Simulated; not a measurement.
`B[N](C)[GeH3]` + acetic acid → `CC(=O)[O][GeH3]` + `BNC` at 298.15 K and 1 bar (ligand exchange at a Ge–N bond).

Computed with an electronic-structure code on PBE0-D4/def2-TZVP structures; ΔE is electronic, products minus reactants. CBS: MP2 limit from def2 TZ/QZ plus the TZ coupled-cluster correction, frozen cores. For Ge outer-core shells are correlated without core-valence functions, which leaves a few kJ/mol of doubt a bond. Scalar relativity is left out up to krypton. Each species was taken in one conformer, which may not be the lowest.

```
          species  CCSD(T)/CBS energy (Eh)  H − E (kJ/mol)  S (J/(mol·K))
  `B[N](C)[GeH3]`              -2198.49616           255.3          333.9
        `CC(=O)O`               -228.87529           177.3          287.6
`CC(=O)[O][GeH3]`              -2306.19992           218.7          350.4
            `BNC`               -121.18426           215.2          268.0
```

H − E and S are ideal-gas, rigid-rotor, harmonic terms from PBE0-D4/def2-TZVP, for one conformer and one mirror image of each species. 1 Eh = 2625.50 kJ/mol, R = 8.31446 J/(mol·K).

Question: By hand: ΔE, ΔH, ΔS and ΔG.

Answer: ΔE = (-2306.19992) + (-121.18426) − (-2198.49616) − (-228.87529) = -0.01273 Eh = -33.4 kJ/mol. Δ(H − E) = 218.7 + 215.2 − 255.3 − 177.3 = 1.3, so ΔH = -32.1 kJ/mol. ΔS = 350.4 + 268.0 − 333.9 − 287.6 = -3.1 J/(mol·K). ΔG = -32.1 − 298.15 × (-3.1)/1000 = -31.2 kJ/mol.

Question: By hand: the equilibrium constant, and the temperature at which ΔG would vanish if ΔH and ΔS stayed fixed.

Answer: log₁₀ K = −ΔG/(RT ln 10) = 5.5. ΔG = 0 at ΔH/ΔS = 10355 K, far beyond where these terms or the molecules hold.

The number of gas molecules stays the same, so ΔS is small and ΔH decides. A doubt of 5 kJ/mol in ΔE shifts log₁₀ K by 0.9 here. Other conformers and mirror images would add mixing entropy, several J/(mol·K) or more a flexible species. These are equilibria of isolated gas molecules and say nothing of rates. Largest T1 diagnostic: 0.015 (customary marks: 0.02 for closed shells, 0.045 for open ones).

Wall-clock times of runs on species here (8 to 12 atoms): PBE0-D4/def2-TZVP relaxation (4 runs), 4.7 to 36 s each on 2 to 4 threads, plus one NVIDIA H100 GPU for one of the runs; PBE0-D4/def2-TZVP vibrational analysis (4 runs), 28 s to 3.2 min each on 2 to 4 threads, plus one NVIDIA H100 GPU for one of the runs. They ran on various AMD EPYC and Arm Neoverse processors (where recorded). Some hosts and some GPUs were shared, so the times are rough. The program was a development build.
